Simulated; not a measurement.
This guess for Mg₂BeS₃ is about to be relaxed.

```cif
data_structure
_symmetry_space_group_name_H-M 'P 1'
_symmetry_Int_Tables_number 1
_cell_length_a 6.6421
_cell_length_b 6.6421
_cell_length_c 6.0000
_cell_angle_alpha 90.000
_cell_angle_beta 90.000
_cell_angle_gamma 60.078
_cell_volume 229.42
loop_
_atom_site_label
_atom_site_type_symbol
_atom_site_fract_x
_atom_site_fract_y
_atom_site_fract_z
_atom_site_occupancy
Mg1 Mg 0.51900 0.82900 0.50000 1
Mg2 Mg 0.48100 0.17100 0.00000 1
Mg3 Mg 0.17100 0.48100 0.50000 1
Mg4 Mg 0.82900 0.51900 0.00000 1
Be1 Be 0.17000 0.83000 0.00600 1
Be2 Be 0.83000 0.17000 0.50600 1
S1 S 0.16300 0.54700 0.08900 1
S2 S 0.45300 0.83700 0.08900 1
S3 S 0.88600 0.11400 0.14800 1
S4 S 0.83700 0.45300 0.58900 1
S5 S 0.54700 0.16300 0.58900 1
S6 S 0.11400 0.88600 0.64800 1
```

These are results of an electronic-structure code, DFT PBE, scalar-relativistic, plane waves, PAW, not measurements. Cutoff 420 eV, Gaussian smearing, Γ-centred meshes. Cell and atoms relax first on a coarse mesh, the cell is then made exact in the group found at 0.06 to 0.08 Å, and last on a converged mesh; the steps can't lower the symmetry of their start. No spin polarisation.

A guess keeps its type if space group and coordination stay and the shape of the cell changes little (axis ratios within about 15 %, angles within 6°); the volume may change.

Q: Will the relaxed cell still be of the starting type?

A: It keeps its type. The symmetry stays Cmc2_1 (No. 36). The volume per atom grows by 3.7 %, from 19.1 to 19.8 Å³. The shortest distance goes from 1.97 Å (Be–S) to 2.13 Å (Be–S). Counting neighbours within 15 % of an atom's shortest distance, the start has Be 4, Mg 4, S 1/2 and the end Be 4, Mg 4, S 1/2.

The last run used a 4×4×4 mesh for its 12-atom cell and Gaussian smearing of 0.02 eV. A later test with randomly moved atoms came back to the same energy, though modes that don't fit the test's cell weren't probed.

In counts of neighbours, a slash parts the counts of unlike sites.

Of two of the runs behind this (PBE cell relaxation; inputs of 12 atoms), the shorter needed 18 s of wall time and the longer 91 s, on one thread of Intel Xeon Platinum 8259CL (Skylake/Cascade Lake). Launch command: `dft run input.yaml --threads 1 --pin off --max-ram 2560MiB --backend cpu --events-out ev --progress --plain --runs-dir out`. The hosts were shared, so the times are rough. The program was a development build.
